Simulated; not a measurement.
## ZrO2 with vanadium replacing Zr: Gradients around a point defect

Defect: vanadium replacing Zr, cell charge +1, 48 atoms; a supercell of ZrO2 (baddeleyite type, P2_1/c) built from a COD entry (perhaps calculated rather than measured), with the ions relaxed around the defect (PBE).

```
V Zr O
1.0
    -5.99646    5.20230    5.25516
     4.30094   -5.20230    5.25516
     5.99646    5.20230   -5.25516
V Zr O
1 15 32
Direct
  0.11960 0.21914 0.14053
  0.62760 0.73860 0.15289
  0.62588 0.24281 0.65940
  0.12836 0.74574 0.66147
  0.41307 0.50471 0.62405
  0.91841 0.01094 0.62802
  0.91616 0.49838 0.13345
  0.41476 0.00100 0.13287
  0.87088 0.75115 0.84210
  0.37563 0.25755 0.84063
  0.37737 0.75405 0.34474
  0.87025 0.25641 0.33662
  0.59266 0.50699 0.37428
  0.08745 0.99138 0.36363
  0.08402 0.49080 0.86342
  0.58186 0.99119 0.86552
  0.62239 0.46386 0.60569
  0.11978 0.96355 0.60149
  0.12465 0.43724 0.12163
  0.61303 0.96186 0.10627
  0.13989 0.28684 0.37898
  0.64571 0.79367 0.39961
  0.63735 0.28717 0.90147
  0.13818 0.79040 0.90527
  0.41797 0.56681 0.42627
  0.89378 0.04360 0.40021
  0.88856 0.53460 0.90122
  0.38242 0.03723 0.89987
  0.86391 0.72927 0.60732
  0.35706 0.21442 0.59155
  0.35471 0.70897 0.09566
  0.85014 0.20921 0.09399
  0.31430 0.21571 0.19101
  0.84040 0.70721 0.19233
  0.83849 0.20526 0.69760
  0.33523 0.70516 0.69421
  0.48471 0.53949 0.87619
  0.99231 0.05807 0.89919
  0.97900 0.54245 0.38065
  0.48171 0.04282 0.37845
  0.66467 0.79384 0.81027
  0.16157 0.29031 0.80592
  0.15863 0.78130 0.29275
  0.65245 0.28876 0.30351
  0.51156 0.45722 0.12061
  0.00993 0.96563 0.11703
  0.01225 0.45800 0.62066
  0.50933 0.95924 0.61952
```

Atom numbers follow the list; atoms alike are taken as one site, whose name carries the number of the first.

The defect sits at fractional position (0.1196, 0.2191, 0.1405).

Computed with an electronic-structure code: DFT, r2SCAN, plane waves and PAW, scalar-relativistic, 500 eV cutoff, Γ-centred 3×3×3 k-points, Fermi–Dirac smearing 0.01 eV, cell charge +1.

Conventions: |V_zz| ≥ |V_yy| ≥ |V_xx|, η = (V_xx − V_yy)/V_zz, C_Q = eQV_zz/h.

Moments used: Q(51V) = -52.00 mb; Q(17O) = -25.58 mb; Q(91Zr) = -176.0 mb.

The last gradient column comes from a run on the pure host: its own cell of 12 atoms at the same lattice, r2SCAN, 5×5×5 k-points, ions relaxed with PBE. Small differences can come from the two k-meshes.

**Question.** List the sites by distance from the defect with their parameters.

**Answer.** The run is not spin-polarised.

| site | atoms alike | distance (Å) | to the next image (Å) | V_zz (10²¹ V/m²) | η | C_Q (MHz) | V_zz (η) in the pure host |
| --- | --- | --- | --- | --- | --- | --- | --- |
| V | 1 | 0.00 | 8.55 | 5.06 | 0.27 | -6.36 | Zr 5.42 (0.13) |
| O33 | 1 | 1.73 | 7.86 | 3.49 | 0.72 | -2.16 | 0.99 (0.86) |
| O38 | 1 | 1.77 | 7.12 | 4.50 | 0.31 | -2.78 | 0.99 (0.86) |
| O19 | 1 | 1.92 | 6.64 | 4.07 | 0.62 | -2.52 | 1.13 (0.76) |
| O46 | 1 | 1.98 | 6.85 | 4.60 | 0.18 | -2.84 | 0.99 (0.86) |
| O21 | 1 | 2.04 | 7.55 | 4.22 | 0.33 | -2.61 | 1.13 (0.76) |
| O32 | 1 | 2.39 | 7.17 | 2.17 | 0.27 | -1.34 | 1.13 (0.76) |
| O25 | 1 | 2.67 | 5.95 | -2.57 | 0.28 | 1.59 | 1.13 (0.76) |
| Zr9 | 1 | 3.22 | 6.02 | 7.62 | 0.40 | -32.4 | 5.42 (0.13) |
| Zr14 | 1 | 3.39 | 6.33 | -5.86 | 0.83 | 24.9 | 5.42 (0.13) |
| Zr7 | 1 | 3.51 | 5.83 | 7.59 | 0.24 | -32.3 | 5.42 (0.13) |
| Zr5 | 1 | 3.52 | 5.77 | 6.53 | 0.62 | -27.8 | 5.42 (0.13) |
| Zr8 | 1 | 3.83 | 6.35 | 9.36 | 0.86 | -39.8 | 5.42 (0.13) |
| Zr6 | 1 | 3.85 | 6.27 | 10.06 | 0.38 | -42.8 | 5.42 (0.13) |
| Zr2 | 1 | 5.26 | 5.39 | 7.32 | 0.06 | -31.1 | 5.42 (0.13) |
| O37 | 1 | 5.43 | 5.65 | 1.25 | 0.08 | -0.776 | 0.99 (0.86) |

The nearest sites are listed, then the nearest (where missing) and the farthest of each element, and those where the tensor moves most: 16 of 48 sites, with |V_zz| up to 10.52 on the others.

Against the pure host, among the host's own atoms, the gradient tensor moves most on Zr8 at 3.83 Å, by 11.27 along its most changed direction (V_zz from 5.42 to 9.36, now along another axis); on O37, the farthest listed (5.43 Å), it moves by 0.61. On O19, O46, O21, O25, Zr14 and Zr8 the largest value lies along another axis than in the host, so the two V_zz can't be compared directly.

The impurity has 5 O at 1.73–2.04 Å.

The defect repeats with the cell of 48 atoms, so it feels its images. Zr2 and O37 lie about as near to a second image as to the first, so V_zz and η there (zeros too) aren't those beside a lone defect. A uniform background compensates the cell's charge. Without spin–orbit coupling (the program notes it for Zr) the gradients can shift by some per cent, and by up to a factor of two, as the program warns. Where η is near 1 the sign of V_zz means little. At these positions the forces reach 0.3 eV/Å with r2SCAN.

Hardware: 4 threads of Arm Neoverse V1 (aarch64; 8 cores open to the job, memory cap 8.0 GiB, no GPU), a shared host with a load of 0.3 a core. Wall time 4.3 min, CPU time 17 min, peak memory 5.2 GiB.
